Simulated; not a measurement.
This is a single-point calculation with a PAW code on HfGe3O8 on the sites of tetragonal HfO2 (relaxed group Pmm2) (no longer in that coordination); the level of theory is PBE0. The cell was relaxed beforehand with r2SCAN.

The input:
```yaml
crystal:
  lattice:
    - [3.5587303517, 0.0, 0.0]
    - [0.0, 6.1750414457, 0.0]
    - [0.0, 0.0, 5.6953049551]
  atoms:
    - { symbol: Ge, position: [0.5, 0.25176634, 0.5414105029] }
    - { symbol: Hf, position: [0.0, 0.0, -0.0222741516] }
    - { symbol: O, position: [0.5, 0.0, 0.3640549517] }
    - { symbol: O, position: [0.0, 0.2764321362, 0.1363179083] }
    - { symbol: O, position: [0.0, 0.2529126617, 0.6591544372] }
    - { symbol: O, position: [0.5, 0.0, 0.8126776462] }
    - { symbol: Ge, position: [0.5, 0.74823366, 0.5414105029] }
    - { symbol: Ge, position: [0.0, 0.5, -0.0498299445] }
    - { symbol: O, position: [0.5, 0.5, 0.3849744058] }
    - { symbol: O, position: [0.0, 0.7235678638, 0.1363179083] }
    - { symbol: O, position: [0.0, 0.7470873383, 0.6591544372] }
    - { symbol: O, position: [0.5, 0.5, 0.8366313956] }
kpoints:
  mp_grid: { grid: [4, 2, 4] }
  band_path:
    path:
      - [0.0, 0.0, 0.0]
      - [0.5, 0.0, 0.0]
      - [0.5, 0.5, 0.0]
      - [0.0, 0.5, 0.0]
      - [0.0, 0.0, 0.5]
      - [0.5, 0.0, 0.5]
      - [0.5, 0.5, 0.5]
      - [0.0, 0.5, 0.5]
      - [0.333333, 0.5, 0.0]
    npoints: 1
hamiltonian:
  xc: pbe0
scf:
  occupations: { method: fixed }
  n_extra_bands: 7
output:
  forces: true
  stress: true
  eigenvalues: true
```

It took 74 s on 1 × NVIDIA H100 80GB HBM3 with 2 threads of AMD EPYC 7R13 Processor (Zen 3), with other jobs on the host; peak host memory 2.7 GiB.

Abridged output:
```
Functional definition: PBE0
Crystal: 12 atoms, lattice volume = 125.156 Å³
Basis set: ecut = 420 eV, 2441 PW (Γ)
Bands: 65, of which v1, the nominal top of the filled ones, is band 58 counted from 1 (57 counted from 0)
Symmetry: 4 space group operations
Space group: Pmm2 (ITA 25)
k-points: 18 of 32 (time reversal used)
Exchange kernel: α = 0.2500, full range, Wigner–Seitz truncation, v(0) = 8358.2807 eV·Å³, q-mesh 4×2×4
preconditioner: auto → none  [insulator: Δε(μ)=4.346 eV  ℏωp=35.4 eV]
hybrid outer 1: dexx = +8.573e-2 eV, tail = 1.36e-3 eV
hybrid outer 2: dexx = +6.581e-6 eV, tail = 3.94e-7 eV, Δε = 9.81e-3 eV, ΔF = 2.88e-2 eV/Å
hybrid outer 3: dexx = +5.423e-9 eV, tail = 3.60e-9 eV, Δε = 1.34e-4 eV, ΔF = 1.11e-4 eV/Å
NSCF: frozen V_eff on 9 k-points
Free energy (F): -33148.144861 eV
Fermi energy:    8.663778 eV
--- Per-component energies (eV) ---
  E_band       = -736.938372
  E_kinetic    = 2169.543940
  E_local      = -15246.318059
  E_nonlocal   = 398.292583
  E_hartree    = 6658.951812
  E_xc         = -857.944681
  E_vxc        = -933.834116
  E_exx        = -485.024291
  E_paw        = -14034.146471
  E_vpaw       = 527.502204
  E_ewald      = -11751.220330
  E_core_change = -0.300017
--- Forces (eV/Å), atoms counted from 1 ---
  atom   1  Ge      0.00000      0.00681    -0.04706
  atom   2  Hf      0.00000      0.00000    -0.07363
  atom   3  O       0.00000      0.00000      0.23650
  atom   4  O       0.00000      0.05056    -0.15257
  atom   5  O       0.00000      0.01899    -0.00736
  atom   6  O       0.00000      0.00000    -0.06444
  atom   7  Ge      0.00000    -0.00681    -0.04706
  atom   8  Ge      0.00000      0.00000      0.11287
  atom   9  O       0.00000      0.00000      0.24996
  atom  10  O       0.00000    -0.05056    -0.15257
  atom  11  O       0.00000    -0.01899    -0.00736
  atom  12  O       0.00000      0.00000    -0.04723
--- Stress (GPa, compression-positive) ---
       -1.193146       0.000000       0.000000
        0.000000      -1.176121       0.000000
        0.000000       0.000000      -0.765951
  P = ⅓ Tr σ = -1.0451 GPa (-10.451 kbar)
--- Band table (eV; the first three rows and the last of 18) ---
  k-point 0: bands = […, 7.2754, 7.4468, 7.9608, 8.0772, 8.4782, 8.4802, 12.9848, 14.4770, 15.1218, 17.2693, …]
  k-point 1: bands = […, 7.2377, 7.4376, 7.8654, 7.9451, 8.0707, 8.5173, 13.5581, 14.6717, 15.2754, 17.3461, …]
  k-point 2: bands = […, 7.2000, 7.3934, 7.5372, 7.7477, 8.0684, 8.5572, 14.0614, 14.9568, 15.4310, 17.0433, …]
  k-point 17: bands = […, 7.2889, 7.3685, 7.8712, 8.1649, 8.4376, 8.5215, 17.1204, 17.1596, 17.2451, 17.6781, …]
```

The rows of the band table are 0: (0, 0, 0) = Γ, 1: (0, 0, 1/4), 2: (0, 0, -1/2) = Z, 17: (-1/2, -1/2, -1/2) = R.

bands.tsv, columns around the gap (it counts bands from 0):
```tsv
# k_distance	band_53	band_54	band_55	band_56	band_57	band_58	band_59	band_60	band_61
# fermi_ev = 8.663778
# [0, 0, 0] at k_distance = 0.000000
# [0.5, 0, 0] at k_distance = 0.882785
# [0.5, 0.5, 0] at k_distance = 1.391541
# [0, 0.5, 0] at k_distance = 2.274326
# [0, 0, 0.5] at k_distance = 3.024731
# [0.5, 0, 0.5] at k_distance = 3.907516
# [0.5, 0.5, 0.5] at k_distance = 4.416272
# [0, 0.5, 0.5] at k_distance = 5.299057
# [0.333333, 0.5, 0] at k_distance = 6.105675
# levels_relative_to = fermi_ev
0.000	-1.217	-0.703	-0.587	-0.186	-0.184	4.321	5.813	6.458	8.606
0.883	-0.892	-0.760	-0.691	-0.668	-0.540	6.646	8.239	8.253	8.430
1.392	-1.331	-1.144	-0.898	-0.719	-0.070	7.562	7.847	8.697	9.360
2.274	-1.464	-0.840	-0.599	-0.564	-0.076	6.097	6.131	6.810	8.607
3.025	-1.270	-1.127	-0.916	-0.595	-0.107	5.398	6.293	6.767	8.379
3.908	-1.224	-0.920	-0.907	-0.371	-0.133	7.048	8.079	8.421	8.507
4.416	-1.295	-0.793	-0.499	-0.226	-0.142	8.457	8.496	8.581	9.014
5.299	-1.216	-1.128	-0.593	-0.557	-0.407	6.262	6.273	6.984	8.611
6.106	-1.134	-1.001	-0.649	-0.591	-0.031	7.284	7.502	8.412	8.825
```
In order the rows are Γ, X, S, Y, Z, U, R, T, S–Y (0.33).

PBE0 gives an indirect gap of 4.32 eV, from Z–U (0.50 of the way from Z) to Γ; the least direct gap is 4.50 eV at Γ. The gap is the least over the mesh and the extra points. With the atoms held, the mean pressure is -1.0 GPa (compression positive). The stress of a hybrid is loosely converged here. The largest force is 0.25 eV/Å.

No spin polarisation. The prototype was imposed, so other structures may be more stable.

No spin-orbit coupling is included; it can move band edges with weight on the heavy atoms by tenths of an eV.

The meshes of the hybrids are coarse, so their gaps aren't converged to the digits shown.
